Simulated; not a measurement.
**Exact exchange in ThGe$_{2}$Rh$_{2}$: computed gaps and pressures at one geometry**

```cif
data_structure
_symmetry_space_group_name_H-M 'I4/mmm'
_symmetry_Int_Tables_number 139
_cell_length_a 4.1597
_cell_length_b 4.1597
_cell_length_c 10.3843
_cell_angle_alpha 90.000
_cell_angle_beta 90.000
_cell_angle_gamma 90.000
_cell_volume 179.68
loop_
_atom_site_label
_atom_site_type_symbol
_atom_site_symmetry_multiplicity
_atom_site_Wyckoff_symbol
_atom_site_fract_x
_atom_site_fract_y
_atom_site_fract_z
_atom_site_occupancy
Th1 Th 2 a 0.00000 0.00000 0.00000 1
Rh1 Rh 4 d 0.00000 0.50000 0.25000 1
Ge1 Ge 4 e 0.00000 0.00000 0.37912 1
```

All runs: unnamed code, plane waves and PAW, scalar-relativistic (no spin–orbit coupling), 6×6×6 k-mesh, Gaussian smearing of 0.05 eV, no spin polarisation. Semilocal reference PBE: gap zero (metallic on this mesh), pressure 3.6 GPa. The hybrids carry no U.

What gap and pressure does HSE06-type hybrid with an exact-exchange fraction of 0.5 give at this geometry?

Gap zero (metallic on this mesh), pressure -5.1 GPa.

And the other functionals?


| functional | gap | pressure (GPa) | cutoff (eV) | core-seconds |
| --- | --- | --- | --- | --- |
| PBE0-type hybrid with an exact-exchange fraction of 0.05 | zero (metallic on this mesh) | 2.6 | 420 | 470 |
| HSE06-type hybrid with an exact-exchange fraction of 0.5 | zero (metallic on this mesh) | -5.1 | 420 | 560 |

On shared hosts the hybrid runs at the reference's cutoff took roughly 30 to 36 times the core time of the semilocal one on the same mesh, with some more bands. Of 3 runs of this kind 1 is left out: 1 is in doubt (a state that may not be the lowest, a dispersion term untested past Rn, a pressure over 10 GPa or a known fault).

Caveats: core times come from shared hosts and scatter; exact exchange suits metals badly: it thins the states at the Fermi level; filled bands differ between k-points; gaps are read on a coarse mesh; stress loosely converged; the cell was built from a structure type's sites at the measured volume; the mesh of this hybrid run is coarse for a metal.

Hardware used for the timed runs behind this: 8 threads of Arm Neoverse V1. The machines were shared with other jobs. The program was a development build.
